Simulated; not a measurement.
GaN: sound and stiffness along [100], [110] and [111]

The calculation used an electronic-structure code, DFT HSE06, scalar-relativistic, plane waves, PAW. Cutoff 420 eV, 6×6×6 k-points (Γ-centred), fixed occupations. No spin polarisation.

The cell is fixed (symmetry leaves no force on the atoms) and stands under 0.0 GPa:
Space group F-43m (No. 216). a = 4.498 Å, b = 4.498 Å, c = 4.498 Å, α = 90.00°, β = 90.00°, γ = 90.00°
```tsv
atom	site	symmetry	x	y	z
Ga	4a	-43m	0.0000	0.0000	0.0000
N	4d	-43m	0.2500	0.2500	0.7500
```

The cell is the ideal cubic zincblende prototype; this isn't the usual structure of the compound.

With ions relaxed, on the cubic axes: C11 = 288.2, C12 = 154.4, C44 = 164.2 GPa. The density is 6.113 g/cm³.

Q: Is the crystal stable against strain, and how anisotropic is it?

A: Born's conditions hold: C11 + 2C12 = 597.1, C11 − C12 = 133.8 and C44 = 164.2 GPa are all positive. B = (C11 + 2C12)/3 = 199.0 GPa. The two shear moduli are C44 and C′ = (C11 − C12)/2 = 66.9 GPa, so Zener's ratio is A = C44/C′ = 2.45: the tetragonal shear C′ is the soft one, as in many fcc and bcc metals and zincblende crystals. The Cauchy pressure C12 − C44 is -9.8 GPa; it would vanish for pair forces between atoms on inversion centres at zero pressure, and here it is small.

Q: Give the sound speeds along the three symmetry directions.

A: The Christoffel equation gives ρv² for each branch:
```tsv
direction	branch	ρv²	GPa	v (m/s)
[100]	L	C11	288.2	6867
[100]	T (×2)	C44	164.2	5183
[110]	L	(C11 + C12 + 2C44)/2	385.6	7942
[110]	T, u ∥ [001]	C44	164.2	5183
[110]	T, u ∥ [1-10]	(C11 − C12)/2	66.9	3308
[111]	L	(C11 + 2C12 + 4C44)/3	418.0	8269
[111]	T (×2)	(C11 − C12 + C44)/3	99.3	4031
```

In a piezoelectric crystal some branches stiffen further, which is left out.

Q: How does Young's modulus depend on direction?

A: Inverting gives S11 = 5.541, S12 = -1.933, S44 = 6.089 TPa⁻¹. Along a unit vector (l, m, n), 1/E = S11 − 2(S11 − S12 − S44/2)(l²m² + m²n² + n²l²), where the last bracket is 0, 1/4 and 1/3 for [100], [110] and [111]: E = 180, 301 and 386 GPa. With A > 1 the body diagonal is stiffest. For a film on (001), the biaxial modulus is C11 + C12 − 2C12²/C11 = 277 GPa and the normal strain is −2C12/C11 = -1.07 times the in-plane one.

Cost: 2 runs of about 20 core-minutes in all, on Arm Neoverse V1 (shared hosts).

Zincblende GaN resists compression along its bonds far better than shear that mainly bends them. The Ga–N bonds point along the ⟨111⟩ directions, so longitudinal waves are fastest there, at 8269 m/s, and Young's modulus peaks along the same axis. The tetragonal shear C′ leaves the bond lengths unchanged to first order and is opposed chiefly by the stiffness of the sp³ bond angles, which explains the slow [110] shear wave at 3308 m/s. The partly ionic character of the bond probably softens this angular resistance further. The small Cauchy pressure is therefore no sign that angular forces are weak: with central forces between nearest neighbours alone, the open tetrahedral network would have no resistance to C′ at all. The positive elastic moduli establish stability against small homogeneous strains only, and decide neither whether short-wavelength phonons are stable nor how the energy compares with that of wurtzite, the usual form of GaN.
